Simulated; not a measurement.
All numbers below come from DFT PBE, scalar-relativistic, plane waves, PAW. All cells share a 420 eV cutoff and Γ-centred k meshes spaced about 0.3 Å⁻¹ or finer (0.25 for metals, 2π included). No spin polarisation.

All energies are static (0 K, no zero-point motion).

Compare these two cells of In7S, each relaxed at this level.

A.

Space group P-6m2 (No. 187). a = 6.620 Å, b = 6.620 Å, c = 5.593 Å, α = 90.00°, β = 90.00°, γ = 120.00°
| atom | site | symmetry | x | y | z |
| --- | --- | --- | --- | --- | --- |
| In | 3j | mm2 | 0.5000 | 0.0000 | 0.0000 |
| In | 3k | mm2 | 0.1622 | 0.8378 | 0.5000 |
| In | 1f | -6m2 | 0.6667 | 0.3333 | 0.5000 |
| S | 1a | -6m2 | 0.0000 | 0.0000 | 0.0000 |

B.

Space group P4/nmm:1 (No. 129). a = 4.077 Å, b = 4.077 Å, c = 26.118 Å, α = 90.00°, β = 90.00°, γ = 90.00°
```json
{"atom": "In", "site": "2c", "symmetry": "4mm", "x": "0.0000", "y": "0.5000", "z": "0.5331"}
{"atom": "In", "site": "2c", "symmetry": "4mm", "x": "0.5000", "y": "0.0000", "z": "0.5948"}
{"atom": "In", "site": "2c", "symmetry": "4mm", "x": "0.0000", "y": "0.5000", "z": "0.7959"}
{"atom": "In", "site": "2c", "symmetry": "4mm", "x": "0.5000", "y": "0.0000", "z": "0.7231"}
{"atom": "In", "site": "2c", "symmetry": "4mm", "x": "0.0000", "y": "0.5000", "z": "0.9405"}
{"atom": "In", "site": "2c", "symmetry": "4mm", "x": "0.0000", "y": "0.5000", "z": "0.1511"}
{"atom": "In", "site": "2c", "symmetry": "4mm", "x": "0.5000", "y": "0.0000", "z": "0.3389"}
{"atom": "S", "site": "2c", "symmetry": "4mm", "x": "0.0000", "y": "0.5000", "z": "0.0481"}
```

**Question.** Which would you expect to be lower, and how large is the difference?

**Answer.** B is lower, by 54 meV/atom. A has In and S ordered on hcp sites, space group P-6m2 (No. 187), 26.5 Å³/atom and no gap on its mesh; B has space group P4/nmm (No. 129), 27.1 Å³/atom and no gap. Counting In atoms around S (those within 1.25 times the shortest such distance or 1.15 times the sum of covalent radii, 1.27 where that leaves under three; the shortest distance is added where it exceeds 1.18 times the sum of covalent radii), A has S 12 from 3.3 Å and B has S 6. In A, In on a site of symmetry mm2 is surrounded by 10 In at 3.31–3.40 Å and 2 S at 3.31 Å; around In on a second site of symmetry mm2 lie 10 In at 3.22–3.40 Å and 2 S at 3.36 Å; around S lie 12 In at 3.31–3.36 Å; 1 more site not described. In B, around In on its first site lie 10 In at 3.30–3.36 Å and 4 In at 4.08 Å; In on its second site has 10 In at 3.30–3.36 Å and 4 In at 4.08 Å; S has 6 In at 2.69–2.90 Å; 5 more sites not described. Both come from trial cells of a structure search.

Cells relaxed within their symmetry can be saddle points.

Of two of the runs behind this (PBE cell relaxation; inputs of 8 to 16 atoms), the shorter needed 86 s of wall time and the longer 6.5 min, on one thread of Intel Xeon 6975P-C (Granite Rapids). Launch command: `dft run input.yaml --threads 1 --pin off --max-ram 2560MiB --backend cpu --events-out ev --progress --plain --runs-dir out`. The hosts were shared, so the times are rough. The program was a development build.
